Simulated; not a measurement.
Suppose AlBO₃ takes space group P4_12_12 (No. 92), with Al on 4a; B on 4a; O on 8b and 4a. The guess for AlBO₃ was made by a generator: 3-connected net, bridging atoms on its edges, bridges bent.

Method: DFT PBE, scalar-relativistic, plane waves, PAW. Cutoff 420 eV, Γ-centred mesh, Gaussian smearing, no spin polarisation.

Energies over the elements count from the elements' standard structures at the same level (O₂ as a molecule), with no fitted energy shifts.

Q: Predict the relaxed structure.

A:

Space group P4_12_12 (No. 92). a = 8.596 Å, b = 8.596 Å, c = 8.589 Å, α = 90.00°, β = 90.00°, γ = 90.00°
```
atom  site  symmetry       x       y       z
  Al    4a       ..2  0.1234  0.1234  0.0000
   B    4a       ..2  0.6267  0.6267  0.5000
   O    8b         1  0.9840  0.1250  0.8641
   O    4a       ..2  0.2610  0.2610  0.0000
```

Al has 3 O at 1.67 Å; around B lie 3 O at 1.37 Å; O on a site of symmetry 1 has 1 B at 1.37 Å and 1 Al at 1.67 Å; O on a site of symmetry 2 is surrounded by 1 B at 1.37 Å and 1 Al at 1.67 Å. Another local minimum with the same sites may exist.

Q: Where does its energy lie, and is it a metal?

A: The energy over the elements is −2.391 eV/atom and the gap on the 4×4×4 mesh of the 20-atom cell is 4.28 eV. It lies below the elements, which doesn't yet make it stable against other compounds or structures.

The last run used Gaussian smearing of 0.02 eV. Kohn–Sham gaps at this level usually fall short of measured ones. A structure relaxed within its symmetry needn't be a true minimum.

Wall time of the runs with 20 atoms in the input, where recorded: PBE single point, 18 s; PBE cell relaxation (2 runs), 2.1 to 3.5 min each. They ran on one thread of Intel Xeon at 2.7 GHz. Launch command: `dft run input.yaml --threads 1 --pin off --max-ram 2560MiB --backend cpu --events-out ev --progress --plain --runs-dir out`. The times give a sense of scale, and aren't a controlled comparison. The hosts were shared with other jobs. The program was a development build.
